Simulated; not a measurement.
Run on Au (square monolayer): DFT, PBE, all-electron LAPW, non-relativistic. This run: no relativity.

The layer was relaxed from a prototype, whose stability wasn't tested.

Command: `dft run input.yaml --threads 1 --pin off --max-ram 3584MiB --backend cpu --events-out ev --progress --plain --runs-dir out` It took 31 s on 1 thread of Arm Neoverse V1, on a shared host, peak memory 0.44 GiB.

```yaml
crystal:
  lattice:
    - [2.6580181483, 0.0, 0.0]
    - [0.0, 2.6580181483, 0.0]
    - [0.0, 0.0, 16.0]
  atoms:
    - { symbol: Au, position: [0.0, 0.0, 0.5] }
kpoints:
  mp_grid: { grid: [11, 11, 1] }
  band_path:
    path:
      - [0.0, 0.0, 0.0]
      - [0.0, 0.5, 0.0]
      - [0.5, 0.5, 0.0]
      - [0.0, 0.0, 0.0]
      - [0.0, 0.0, 0.5]
      - [0.0, 0.5, 0.5]
      - [0.5, 0.5, 0.5]
      - [0.0, 0.0, 0.5]
      - [0.0, 0.5, 0.0]
    npoints: 8
scf:
  occupations: { method: fermi_dirac, width: 0.05 }
hamiltonian:
  xc: pbe
  pseudopotentials:
    kind: all_electron
    lapw: { basis_error: 0.001 }
    relativity: none
output:
  forces: true
  stress: true
  eigenvalues: true
efield:
  axis: 3
  amplitude: 0
  dipole_correction: true
```

Output:

```
LAPW: plane waves up to 8.869 Å⁻¹, error target 1.0e-3 eV per atom; Au in spheres of 1.329 Å, 43 of its electrons in bands, Dirac shells [] (how accurate: hamiltonian.pseudopotentials.lapw.basis_error, Limitations)
Engine: dft
Pseudopotentials: kind: all_electron
Pseudopotential: Au, LAPW, valence charge 43, lapw/all_electron/none/Au, Schrödinger's equation, point nucleus
Functional definition: PBE
  parameter kappa = 0.804
  parameter beta = 0.06672455060314922
  exchange = pbe_x(kappa = kappa, mu = beta*pi^2/3)
  correlation = pbe_c(beta = beta)
Crystal: 1 atoms, lattice volume = 113.041 Å³
Basis set: ecut = 299.67451216676005 eV, 1361 PW (Γ), exchange–correlation at level 2
Bands: 26, of which v1, the nominal top of the filled ones, is band 22 counted from 1 (21 counted from 0)
Symmetry: 8 space group operations
k-points: 21 of 121
Non-local potential: Au, projectors of the file, none
Initial density: superposition of atomic densities (neutral atoms: chi_scale 0, normalization atom)
Initial wavefunctions: plane waves of lowest kinetic energy (no species holds an atomic orbital)
Functional: x = pbe(κ = 0.804, μ = 0.2195149727645171), c = pbe(β = 0.06672455060314922)
iter 1 solved again at ethr=1.14e-4 eV; its pass at ethr=1.00e-1 eV (dr2=4.90e-2 eV) is discarded
SCF iter   1: F=—  HF=-486245.524746 eV  |F-HF|=—  |Δ(HF+E_count)|=         —  Δρ=6.64e-3  dr2=4.91e-2  ethr=1.14e-4  p=-0.000 e·Å  D=-1.47e-15 V/Å  ΔV_dip=0.00 eV  dr2_dipole=3.01e-30  V_vac-E_F(+/−)=4.82/4.82 eV  ⟨swp⟩=3.0  Hψ=3416  notcnv=0
efield: sawtooth ramp at fractional position 0.9500 (placed from the atoms, in the widest stretch of the axis that holds none; the zero of the levels goes with the place), width 0.1000; the density the first Hamiltonian is built on has a dipole p = 0.000 e·Å; the dipole correction subtracts the counter field D = 2.59e-14 V/Å, which shifts the + side's vacuum level by -0.00 eV against the − side's; the planar-averaged density in the ramp window peaks in size at 1.0e-6 e/Å³
preconditioner: auto → LDOS  [insulator: Δε(μ)=0.483 eV  Ē_g=10.456 eV  σ=0.050 eV  W_gap=0.87  n_scr=10 (ndim 8)  ℏωp=11.6 eV  f_vac=0.776  D(μ)=0.15/eV (n_scr^D=2)  ε∞_Penn≈2.2  β→1.0]
SCF iter   2: F=—  HF=-486245.562543 eV  |F-HF|=—  |Δ(HF+E_count)|=   3.78e-2  Δρ=3.14e-3  dr2=1.98e-2  ethr=1.14e-4  p=0.000 e·Å  D=6.89e-15 V/Å  ΔV_dip=-0.00 eV  dr2_dipole=3.17e-28  V_vac-E_F(+/−)=4.79/4.79 eV  ⟨swp⟩=3.0  Hψ=1807  notcnv=0
iter 3 solved again at ethr=2.71e-6 eV; its pass at ethr=4.60e-5 eV (dr2=1.16e-3 eV) is discarded
SCF iter   3: F=—  HF=-486245.462337 eV  |F-HF|=—  |Δ(HF+E_count)|=   1.00e-1  Δρ=9.68e-4  dr2=1.16e-3  ethr=2.71e-6  p=0.000 e·Å  D=5.34e-15 V/Å  ΔV_dip=-0.00 eV  dr2_dipole=2.11e-29  V_vac-E_F(+/−)=4.54/4.54 eV  ⟨swp⟩=2.0  Hψ=2909  notcnv=0
SCF iter   4: F=—  HF=-486245.461517 eV  |F-HF|=—  |Δ(HF+E_count)|=   8.20e-4  Δρ=2.68e-4  dr2=7.46e-5  ethr=2.71e-6  p=-0.000 e·Å  D=-2.39e-15 V/Å  ΔV_dip=0.00 eV  dr2_dipole=3.58e-29  V_vac-E_F(+/−)=4.47/4.47 eV  ⟨swp⟩=2.6  Hψ=1586  notcnv=0
SCF iter   5: F=—  HF=-486245.461426 eV  |F-HF|=—  |Δ(HF+E_count)|=   9.13e-5  Δρ=6.89e-5  dr2=3.26e-6  ethr=1.74e-7  p=0.000 e·Å  D=8.17e-15 V/Å  ΔV_dip=-0.00 eV  dr2_dipole=1.04e-28  V_vac-E_F(+/−)=4.45/4.45 eV  ⟨swp⟩=2.6  Hψ=1586  notcnv=0
SCF iter   6: F=-486245.461433 eV  HF=-486245.461433 eV  |F-HF|=8.32e-8  |Δ(HF+E_count)|=   7.53e-6  Δρ=7.05e-6  dr2=3.96e-8  ethr=7.58e-9  p=0.000 e·Å  D=1.09e-14 V/Å  ΔV_dip=-0.00 eV  dr2_dipole=2.74e-28  V_vac-E_F(+/−)=4.45/4.45 eV  ⟨swp⟩=3.0  Hψ=1651  notcnv=0
SCF 1 converged in 6 iterations: F = -486245.461433 eV  dr2 = 3.96e-8
NSCF: frozen V_eff on 65 k-points
efield: sawtooth ramp at fractional position 0.9500 (kept from the solve that this one continues, or follows in the run), width 0.1000; the density the first Hamiltonian is built on has a dipole p = 0.000 e·Å; the dipole correction subtracts the counter field D = 3.85e-14 V/Å, which shifts the + side's vacuum level by -0.00 eV against the − side's; the planar-averaged density in the ramp window peaks in size at 5.6e-8 e/Å³
SCF converged after 6 iterations
Free energy (F): -486245.461433 eV
Harris-Foulkes:  -486245.461433 eV  (|F-HF|=8.32e-8)
Internal energy: -486245.460132 eV  (E = F + TS)
E sigma→0 (E₀):  -486245.460782 eV
Entropy (-TS):   -0.001301 eV (-1.301 meV/atom)
Fermi energy:    0.134046 eV
Dipole field:    D = 0.000000 V/Å  (p = 0.000000 e·Å, saw-weighted, corrected)
Work function:   Φ+ = 4.4469 eV   Φ− = 4.4469 eV
Levels:          The Fermi level and band energies are counted from a zero that moves with the ramp; work functions are not
--- Per-component energies (eV) ---
  E_band       = -5041.721743
  E_kinetic    = 486133.563551
  E_xc         = -9305.355190
  E_efield     = 0.000000  (sawtooth field / dipole correction)
  E_electrostatic = -963073.668493  (all electrons and nuclei)
  E_smearing   = -0.001301  (= −TS)
  E_closure    = 0.000000  (closes the sum)
  E_atoms      = -486243.963681  (free atoms, spherical and without spin; not in F)
  Σ components = -486245.461433   (vs F -486245.461433, Δ=0.00e0)
  Basis errors (estimates in eV, not in F): energy 5.0e-4 per atom: plane waves 4.6e-4 (2.8e-4 summed), levels above the bands 3.7e-66, relativity 0.0e0, radial functions 3.7e-5, core shells 6.0e-7; eigenvalues (radial functions only) 1.5e-6; not estimated: angular momenta, meshes, grids; target (lapw.basis_error) 1.0e-3; muffin-tin radii Au 1.329 Å
--- Forces (eV/Å), atoms counted from 1 ---
  atom   1  Au     0.00000000     0.00000000     0.00000000
  max |Σ_I F_I| component: 1.41e-13 eV/Å
--- Stress (GPa, compression-positive) ---
        5.250262      -0.000000       0.000000
       -0.000000       5.250262      -0.000000
        0.000000      -0.000000       0.000068
  P = ⅓ Tr σ = 3.5002 GPa (35.002 kbar)
--- Band table (eV; the first three rows and the last of 21) ---
  k-point 0: bands = ["-326.3316", "-326.3298", "-326.3249", "-326.3249", "-326.3129", "-90.6177", "-90.6177", "-90.6177", "-90.6145", "-90.6083", "-90.6083", "-90.6044", "-80.7629", "-50.4065", "-50.3102", "-50.3102", "-6.9521", "-6.3168", "-3.2384", "-3.1393", "-3.1393", "-2.3893", "0.9240", "4.2370", "5.0071", "5.4313"]
  k-point 1: bands = ["-326.3316", "-326.3298", "-326.3249", "-326.3249", "-326.3129", "-90.6178", "-90.6177", "-90.6177", "-90.6145", "-90.6083", "-90.6083", "-90.6044", "-80.7588", "-50.4032", "-50.3456", "-50.3073", "-6.8227", "-6.1143", "-3.4204", "-3.1220", "-3.1213", "-2.5304", "1.2483", "4.4072", "5.2003", "5.5995"]
  k-point 2: bands = ["-326.3316", "-326.3298", "-326.3249", "-326.3249", "-326.3129", "-90.6181", "-90.6177", "-90.6176", "-90.6144", "-90.6083", "-90.6082", "-90.6045", "-80.7480", "-50.4398", "-50.3942", "-50.2996", "-6.6010", "-5.4268", "-4.0469", "-3.0753", "-2.8920", "-2.7401", "2.0539", "4.9173", "5.7681", "6.1036"]
  k-point 20: bands = ["-326.3316", "-326.3298", "-326.3249", "-326.3249", "-326.3129", "-90.6188", "-90.6188", "-90.6171", "-90.6141", "-90.6080", "-90.6080", "-90.6046", "-80.6635", "-50.6926", "-50.6921", "-50.3254", "-6.6953", "-4.9660", "-4.9430", "-3.1940", "-1.3341", "6.0117", "7.0285", "10.4648", "11.4083", "11.7615"]
```
